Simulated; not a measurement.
# YPt3 (AuCu3 type): other levels of theory at one geometry

The task here is to estimate one member of a computed series from the others.

Program: an electronic-structure code. Level of theory: DFT at several levels, plane waves, PAW. These are calculated values, not measurements.

**Starting point**

Symmetry: Pm-3m, No. 221, cubic system. The conventional cell has a = 4.124 Å, b = 4.124 Å, c = 4.124 Å, α = 90.00°, β = 90.00°, γ = 90.00°. Y (site symmetry m-3m) is surrounded by 12 Pt at 2.92 Å. Around Pt (site symmetry 4/mmm) lie 4 Y at 2.92 Å and 8 Pt at 2.92 Å.

Coordinates:

```
Y Pt
1.0
     4.12382    0.00000    0.00000
     0.00000    4.12382    0.00000
     0.00000    0.00000    4.12382
Y Pt
1 3
Direct
  0.00000 0.00000 0.00000
  0.00000 0.50000 0.50000
  0.50000 0.50000 0.00000
  0.50000 0.00000 0.50000
```

This cell comes from an earlier session at PBE: 17.532 Å³/atom at -0.01 GPa, on a 8×8×8 mesh, a metal on this mesh.

Levels to run: PBE+SOC; r²SCAN; PBEsol; LDA. Hardware: 2 threads of Intel Xeon at 2.70GHz, shared host.

Set-up of the first run:

File input.yaml:

```yaml
crystal:
  lattice:
    - [4.1238249724, 0.0, 0.0]
    - [0.0, 4.1238249724, 0.0]
    - [0.0, 0.0, 4.1238249724]
  atoms:
    - { symbol: "Y", position: [0.0, 0.0, 0.0] }
    - { symbol: Pt, position: [0.0, 0.5, 0.5] }
    - { symbol: Pt, position: [0.5, 0.5, 0.0] }
    - { symbol: Pt, position: [0.5, 0.0, 0.5] }
basis:
  ecutwfc: 420
  ecutrho_ratio: 4
kpoints:
  mp_grid: { grid: [8, 8, 8] }
hamiltonian:
  xc: pbe
scf:
  occupations: { method: gaussian, width: 0.05 }
output:
  forces: true
  stress: true
  eigenvalues: true
  populations: true
  dos: { projected: true, de: 0.02 }
  write_density: true
  write_potential: true
  elf: true
  volumetric_format: npy
magnetization:
  noncollinear: true
  spin_orbit: true
```

Launch:

```console
$ dft run input.yaml --threads 2 --pin off --max-ram 2662MiB --backend cpu --events-out ev --progress --plain --runs-dir out
```

Among the steps run: PBE+SOC; r²SCAN; PBEsol; LDA.

One table of the session follows, with a row left open; its other results are not shown here.

| level | pressure (GPa) |
| --- | --- |
| PBE | 0.0 |
| LDA | -11.8 |
| PBEsol | ? |
| PBE+SOC | -0.3 |
| r²SCAN | -3.4 |

Estimate the missing values for PBEsol.

**Answer.** pressure (GPa): -7.7. In the column «pressure (GPa)» it lies between LDA (-11.8) and r²SCAN (-3.4).

The pressure runs from -11.8 GPa (LDA) to 0.0 GPa (PBE); a negative pressure means that level wants a smaller cell, a positive one a larger cell. Total energies of different levels have different zeros and can't be compared.

Wall times with 4 atoms in the input: LDA single point, 3 s; PBEsol single point, 3.6 s; r2SCAN single point, 9.3 s; PBE single point, 26 s; PBE single point with spin-orbit coupling, 35 s. They ran on 2 threads of Intel Xeon at 2.7 GHz. This isn't a like-for-like benchmark. The machines were shared, and the program was a development build.
